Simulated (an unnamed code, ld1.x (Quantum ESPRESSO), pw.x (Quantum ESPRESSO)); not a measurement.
**Ga: does the ultrasoft potential hold in the solid?**

```
Element                 : Ga (Z = 31)
Generator               : ld1.x (Quantum ESPRESSO) 7.5
Type                    : ultrasoft
Functional              : PBE
Relativity              : scalar-relativistic
Frozen core             : [Ar] 3d10
Valence charge          : 3
Reference configuration : 4s1.75 4p1.25
Partial waves           : 4s (bound): rcut 1.85, rcutus 2.30 bohr; 4s channel at 3.95 Ry: rcut 1.85, rcutus 2.30 bohr; 4p (bound): rcut 2.10, rcutus 2.50 bohr; 4p channel at 1.7 Ry: rcut 2.10, rcutus 2.50 bohr
Local potential         : all-electron potential smoothed inside 2.50 bohr (lloc = -1)
Core correction         : Bessel-smoothed model core inside 2.30 bohr
Augmentation charge     : PSQ, inside the norm-conserving radii
```

Crystal test: bcc Ga in pw.x 7.5, no spin, 14³ k-points, Fermi–Dirac smearing 0.01 Ry, cutoffs 40/320 Ry. The reference is all-electron LAPW (unnamed code) with the same functional, mesh and smearing; V0 and B0 come from Birch–Murnaghan fits to the pressures at five volumes. Errors are pseudo minus all-electron; Δ is the rms difference of the E(V) curves that follow from these fits, minima aligned, over ±6 % about the mean V0. Mesh and smearing are coarse, so the numbers serve the comparison and aren't converged zero-temperature values; the lattice is a test structure that the element need not adopt.

All-electron: a0 = 3.373 Å (V0 = 19.18 Å³/atom), B0 = 46.6 GPa.

Question: How far does the potential miss the all-electron equation of state?

Answer: mean pressure error (GPa): -9.27. The pressure does not cross zero within the volumes sampled, so no fit is given. This is a poor potential for the solid. Atomic configuration tests: test run stopped at test 2 of 7 (negative rho).

| V (Å³/atom) | P all-electron (GPa) | P pseudo (GPa) |
| --- | --- | --- |
| 18.452 | 2.00 | -9.00 |
| 18.937 | 0.61 | -9.43 |
| 19.423 | -0.57 | -9.76 |
| 19.909 | -1.57 | -9.99 |
| 20.394 | -2.44 | -10.15 |

Question: At the middle volume, how do free energy and pressure move when the wave cutoff is lowered (ecutrho held at 320 Ry)?

Answer:

```tsv
cutoff (Ry)	shift of F (meV/atom)	shift of P (GPa)
18	+0.7	+0.00
24	+0.2	-0.01
32	+0.1	+0.00
```

The run at the middle volume (104 k-points, 6 iterations) took about 4 s on one core of a shared host (Intel(R) Xeon(R) 6975P-C, 192 threads, 756 GiB, load 69).
